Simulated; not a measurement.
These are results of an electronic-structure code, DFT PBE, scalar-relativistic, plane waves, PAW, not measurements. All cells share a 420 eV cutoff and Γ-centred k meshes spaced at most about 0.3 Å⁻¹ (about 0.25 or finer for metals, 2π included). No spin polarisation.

Each guess is relaxed in cell and atoms at zero pressure, on a coarse mesh first where it starts far from rest and then on a converged one. The steps can't lower the symmetry of the start, but it can rise. Energies are static (0 K, no zero-point motion).

Two unrelaxed guesses for Sb₃S₂:

A.

```cif
data_structure
_symmetry_space_group_name_H-M 'P-4m2'
_symmetry_Int_Tables_number 115
_cell_length_a 3.9973
_cell_length_b 3.9973
_cell_length_c 7.4072
_cell_angle_alpha 90.000
_cell_angle_beta 90.000
_cell_angle_gamma 90.000
_cell_volume 118.35
loop_
_atom_site_label
_atom_site_type_symbol
_atom_site_symmetry_multiplicity
_atom_site_Wyckoff_symbol
_atom_site_fract_x
_atom_site_fract_y
_atom_site_fract_z
_atom_site_occupancy
Sb1 Sb 1 a 0.00000 0.00000 0.00000 1
Sb2 Sb 2 g 0.50000 0.00000 0.63162 1
S1 S 2 g 0.50000 0.00000 0.25601 1
```

B.

```cif
data_structure
_symmetry_space_group_name_H-M 'Pm-3m'
_symmetry_Int_Tables_number 221
_cell_length_a 5.2704
_cell_length_b 5.2704
_cell_length_c 5.2704
_cell_angle_alpha 90.000
_cell_angle_beta 90.000
_cell_angle_gamma 90.000
_cell_volume 146.40
loop_
_atom_site_label
_atom_site_type_symbol
_atom_site_symmetry_multiplicity
_atom_site_Wyckoff_symbol
_atom_site_fract_x
_atom_site_fract_y
_atom_site_fract_z
_atom_site_occupancy
Sb1 Sb 3 d 0.50000 0.00000 0.00000 1
S1 S 1 b 0.50000 0.50000 0.50000 1
S2 S 1 a 0.00000 0.00000 0.00000 1
```

Question: Do they relax into the same structure? If not, which is lower?

Answer: No. A ends lower, by 0.59 eV/atom. A: P-4m2 at 23.7 Å³/atom → P-4m2 at 24.3 Å³/atom; B: Pm-3m at 29.3 Å³/atom → Pm-3m at 28.2 Å³/atom. Counting S atoms around Sb (those within 1.25 times the shortest such distance or 1.15 times the sum of covalent radii, 1.27 where that leaves under three; the shortest distance is added where it exceeds 1.18 times the sum of covalent radii; a slash parts the counts of unlike sites), the end of A has Sb 4/4 from 2.9 Å and the end of B has Sb 2. End of A. Conventional cell: a = 3.463 Å, c = 10.112 Å. Around Sb on a site of symmetry -4m2 lie 4 S at 2.95 Å and 4 Sb at 3.46 Å; Sb on a site of symmetry 2mm is surrounded by 4 S at 2.86 Å; S has 6 Sb at 2.86–2.95 Å. End of B. Conventional cell: a = 5.203 Å. Sb has 2 S at 2.60 Å, 4 S at 3.68 Å and 8 Sb at 3.68 Å; S on its first site has 12 Sb at 3.68 Å (long against the sum of covalent radii); S on its second site has 6 Sb at 2.60 Å.

Ends held by symmetry can be saddle points. Neither end is the lowest form computed: that has the anti-tetradymite type, space group R-3m (No. 166) and lies 266 meV/atom below the better end. Even the lowest of the cells shown lies +0.20 eV/atom against the elements. These runs have no spin–orbit coupling, which can matter for Sb. In P-4m2, Pm-3m an odd number of electrons in the primitive cell allows no gap without spin; a larger cell or a magnetic state could open one. S stands nearly free of neighbours here, and without spin polarisation the energy of such atoms comes out too high. Some types were kept out of the candidates beforehand, so the set may lack a known form.
